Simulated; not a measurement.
# GdBi (NiAs type): other levels of theory at one geometry

The task here is to estimate one member of a computed series from the others.

Program: an electronic-structure code. Level of theory: DFT at several levels, plane waves, PAW. These are calculated values, not measurements.

2 further runs of the same task are left out: 1 that didn't finish, 1 set aside as unsound or not needed.

## Starting point

Symmetry: P6_3/mmc, No. 194, hexagonal system. Conventional cell: a = 4.493 Å, b = 4.493 Å, c = 7.748 Å, α = 90.00°, β = 90.00°, γ = 120.00°. Around Gd (site symmetry -3m) lie 6 Bi at 3.24 Å. Bi (site symmetry -6m2) is surrounded by 6 Gd at 3.24 Å.

Structure file:

```
CELL_PARAMETERS angstrom
4.49319 0.00000 0.00000
-2.24659 3.89122 0.00000
0.00000 0.00000 7.74809
ATOMIC_POSITIONS crystal
Gd 0.00000 0.00000 0.00000
Gd 0.00000 0.00000 0.50000
Bi 0.33333 0.66667 0.25000
Bi 0.66667 0.33333 0.75000
```

This cell comes from an earlier session at PBE: 33.867 Å³/atom at -0.02 GPa, on a 8×8×6 mesh, a metal on this mesh, moments in the atoms' spheres Gd 6.97; Bi -0.06 μB.

Levels to run: r²SCAN; PBEsol; LDA. Hardware: 2 threads of Arm Neoverse N1, shared host.

The first run:

File input.yaml:

```yaml
crystal:
  lattice:
    - [4.4931889898, 0.0, 0.0]
    - [-2.2465944949, 3.8912158092, 0.0]
    - [0.0, 0.0, 7.74808598]
  atoms:
    - { symbol: Gd, position: [0.0, 0.0, 0.0], spin: 7.0 }
    - { symbol: Gd, position: [0.0, 0.0, 0.5], spin: 7.0 }
    - { symbol: Bi, position: [0.3333333333, 0.6666666667, 0.25] }
    - { symbol: Bi, position: [0.6666666667, 0.3333333333, 0.75] }
basis:
  ecutwfc: 500
  ecutrho_ratio: 4
kpoints:
  mp_grid: { grid: [8, 8, 6] }
hamiltonian:
  xc: r2scan
scf:
  occupations: { method: gaussian, width: 0.05 }
output:
  forces: true
  stress: true
  eigenvalues: true
  populations: true
  hubbard: { sites: [{ species: Gd, l: f }] }
  write_density: true
  write_potential: true
  elf: true
  volumetric_format: npy
magnetization:
  spin_polarized: true
```

On the command line:

```
> dft run input.yaml --threads 2 --pin off --max-ram 2662MiB --backend cpu --events-out ev --progress --plain --runs-dir out
```

Steps of the session up to this table: r²SCAN; PBEsol; LDA.

One table of the session follows, with a row left open; its other results are not shown here.

| level | pressure (GPa) | largest spin moment (μB) |
| --- | --- | --- |
| PBE | 0.0 | 6.97 |
| LDA | -4.0 | 6.95 |
| PBEsol | -2.4 | 6.97 |
| r²SCAN | ? | ? |

**Question.** Estimate the row for r²SCAN.

The run gave: pressure (GPa): -0.8; largest spin moment (μB): 7.08. In the column «pressure (GPa)» it lies between PBEsol (-2.4) and PBE (0.0).

The pressure runs from -4.0 GPa (LDA) to 0.0 GPa (PBE); a negative pressure means that level wants a smaller cell, a positive one a larger cell. Total energies of different levels have different zeros and can't be compared.

Caveats from the session: Warnings in the runs' records: stability check not made.

Cost: 4 timed runs behind this (inputs of 4 atoms) took 33 s to 3 min of wall time each, on 2 threads of Arm Neoverse N1. Of these: PBEsol single point, 33 s; LDA single point, 37 s; r2SCAN single point, 1.8 min. The times give a sense of scale, and aren't a controlled comparison. The machines were shared, so the times are rough. The program was a development build.
